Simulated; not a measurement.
## Calculated with an electronic-structure code: BBr₃, settings compared

The command:

```bash
dft run input.yaml --threads 1 --pin off --max-ram 2560MiB --backend cpu --events-out ev --progress --plain --runs-dir out
```

Input:

```yaml
crystal:
  lattice:
    - [3.213459, 5.541808, 0.0]
    - [3.213459, -5.541808, 0.0]
    - [2.306625, 0.0, -6.898586]
  atoms:
    - { symbol: Br, position: [0.7416, 0.7416, 0.7428] }
    - { symbol: Br, position: [0.2584, 0.2584, 0.2572] }
    - { symbol: Br, position: [0.42083, 0.10837, 0.7701] }
    - { symbol: Br, position: [0.89163, 0.57917, 0.2299] }
    - { symbol: Br, position: [0.57917, 0.89163, 0.2299] }
    - { symbol: Br, position: [0.10837, 0.42083, 0.7701] }
    - { symbol: B, position: [0.4523, 0.4523, 0.6622] }
    - { symbol: B, position: [0.5477, 0.5477, 0.3378] }
  symmetry: { tolerance: 0.0003 }
kpoints:
  mp_grid: { grid: [4, 4, 3], shift: [0, 0, 0] }
magnetization:
  spin_polarized: false
scf:
  occupations: { method: fermi_dirac }
hamiltonian:
  pseudopotentials: { kind: paw }
  xc: r2scan
basis:
  ecutwfc: 500
output:
  forces: true
  stress: true
  eigenvalues: true
```

Origin of the cell: a known structure type with other elements, at an estimated volume, so it need not be a known compound.

The smearing width isn't typed, so it takes its default of 0.1 eV.

Output of this run (shortened):

```
Pseudopotentials: kind: paw
Pseudopotential: Br, paw, valence charge 7, recommended cutoff 500 eV (meta_gga), Br.paw
Pseudopotential: B, paw, valence charge 3, recommended cutoff 500 eV (meta_gga), B.paw
Functional definition: r2SCAN
  exchange = r2scan_x(k0 = k0, k1 = k1, a1 = a1)
  correlation = r2scan_c
Crystal: 8 atoms, lattice volume = 245.705 Å³
Basis set: ecut = 500 eV, 6229 PW (Γ), exchange–correlation on 192×192×216 points (64 copies of the dense FFT grid, shifted against one another)
Bands: 32, of which v1, the nominal top of the filled ones, is band 24 counted from 1 (23 counted from 0)
Symmetry: 4 space group operations
Space group: C2/m (ITA 12), of the structure as read, at distance tolerance 1.9e-3 Å
[… 7 lines left out …]
Initial density: superposition of atomic densities (neutral atoms: chi_scale 0, normalization atom), corrected by the library's trained network
Functional: x = r2scan, c = r2scan; τ floored in thin density (d = 2e-4 eV/Å³)
SCF iter   1: F=—  HF=-17071.493231 eV  Δρ=1.25e-2  dr2=9.00e-1  dr2_τ=6.97e-2  defer=18
SCF iter   2: F=—  HF=-17071.461612 eV  Δρ=7.83e-3  dr2=4.98e-1  dr2_τ=1.88e-2  defer=49
SCF iter   3: F=—  HF=-17071.384999 eV  Δρ=3.21e-3  dr2=7.67e-2  dr2_τ=1.30e-3  defer=49
SCF iter   4: F=—  HF=-17071.373268 eV  Δρ=9.79e-4  dr2=5.56e-3  dr2_τ=1.64e-5  defer=49
SCF iter   5: F=—  HF=-17071.372444 eV  Δρ=1.51e-4  dr2=9.67e-5  dr2_τ=1.81e-6  defer=49
SCF iter   6: F=—  HF=-17071.372631 eV  Δρ=4.00e-5  dr2=3.41e-6  dr2_τ=1.32e-7  defer=49
SCF iter   7: F=—  HF=-17071.372634 eV  Δρ=1.11e-5  dr2=3.32e-7  dr2_τ=1.42e-8  defer=49
SCF iter   8: F=-17071.372635 eV  HF=-17071.372635 eV  Δρ=2.90e-6  dr2=2.14e-8  dr2_τ=8.98e-10
SCF 1 converged in 8 iterations: F = -17071.372635 eV  dr2 = 2.14e-8
SCF converged after 8 iterations
Free energy (F): -17071.372635 eV
Harris-Foulkes:  -17071.372635 eV  (|F-HF|=1.53e-8)
Internal energy: -17071.220210 eV  (E = F + TS)
E sigma→0 (E₀):  -17071.296422 eV
Entropy (-TS):   -0.152425 eV (-19.053 meV/atom)
Fermi energy:    0.537644 eV
--- Per-component energies (eV) ---
  E_band       = -226.463460
  E_kinetic    = 869.499763
  E_local      = -1598.004471  (includes V_loc(G=0)·N_el)
  E_nonlocal   = 440.861461
  E_hartree    = 420.895890
  E_xc         = -1551.455777
  E_vxc        = -749.279658  (∫ρ·V_xc dr)
  E_paw        = -13781.599605  (= ΣΔE_a)
  E_vpaw       = -70.119452  (= ΣTr[D̂ρ^β])
  E_aug_tail   = -0.000002  (compensation charges beyond the density's cutoff)
  E_vtau       = 38.786006  (kinetic-family band-sum trace: ∫τ·v_τ [+ j·A + Jᵃ·Aᵃ] dr)
  E_ewald      = -1870.431423
  E_core_change = -0.986046  (= ΣΔE_core)
  E_smearing   = -0.152425  (= −TS)
  Σ components = -17071.372635   (vs F -17071.372635, Δ=0.00e0)
--- Forces (eV/Å), atoms counted from 1 ---
  atom   1  Br    -1.896240     0.000000     0.942908
[… 2 lines left out …]
  atom   4  Br    -0.825472    -1.553025    -1.104184
  atom   5  Br    -0.825472     1.553025    -1.104184
  atom   6  Br     0.825472     1.553025     1.104184
  atom   7  B      0.187785    -0.000000    -2.379017
  atom   8  B     -0.187785     0.000000     2.379017
  max |Σ_I F_I| component: 2.22e-16 eV/Å
--- Stress (GPa, compression-positive) ---
       -6.745589      -0.000000      -0.153798
       -0.000000      -6.531432      -0.000000
       -0.153798      -0.000000      -4.186077
  P = ⅓ Tr σ = -5.8210 GPa (-58.210 kbar)
```

The same input was run again with these changes:

1. `scf.convergence.dr2_threshold` default → 1.0e-09; `magnetization` { spin_polarized: false } → { spin_polarized: true } (starts: small); `basis.ecutwfc` 500 → "400 eV"; typed moments: Br1 0.2, Br2 0.2, Br3 0.2, Br4 0.2, Br5 0.2, Br6 0.2, B7 0.2, B8 0.2
2. `scf.mixing.algorithm` default → msr1; `scf.mixing.beta` default → 0.1; `scf.mixing.ndim` default → 4; `basis.xc_grid` default → 1; `scf.algorithm` default → density_mixing
3. `kpoints.mp_grid.grid` [4, 4, 3] → [2, 2, 2]; `scf.convergence.dr2_threshold` default → 0.0001; `scf.occupations.method` fermi_dirac → methfessel_paxton; `scf.occupations.width` default → 0.2
4. `kpoints.mp_grid.grid` [4, 4, 3] → [4, 3, 4]; `scf.max_iter` default → 60

```csv
run,end,SCF iterations,P (GPa),max force component (eV/Å),moment (μB),ΔE(σ→0) (meV/atom)
base,converged,8,-5.82,2.379,–,0
1,converged,25,-5.82,2.379,0.00,1.50
2,converged,9,-5.81,2.368,–,-0.48
3,converged,6,-5.90,2.481,–,-0.30
4,converged,8,-5.82,2.391,–,0.09
```

Energies are compared only where functional, datasets, charge and starting cell are the same.

Caveats of the base run: the k mesh is coarse if the cell is a metal.

Run 1: a starting moment was lost; the cutoff lies below the datasets' advice.
Run 3: the SCF threshold is loose for forces; wide smearing.
Run 4: the k mesh keeps only part of the crystal's symmetry.

The base run ran for 11 s on 1 thread of Intel(R) Xeon(R) 6975P-C (Granite Rapids), with other jobs on the host, peak memory 1 GiB, from the program's own first density.
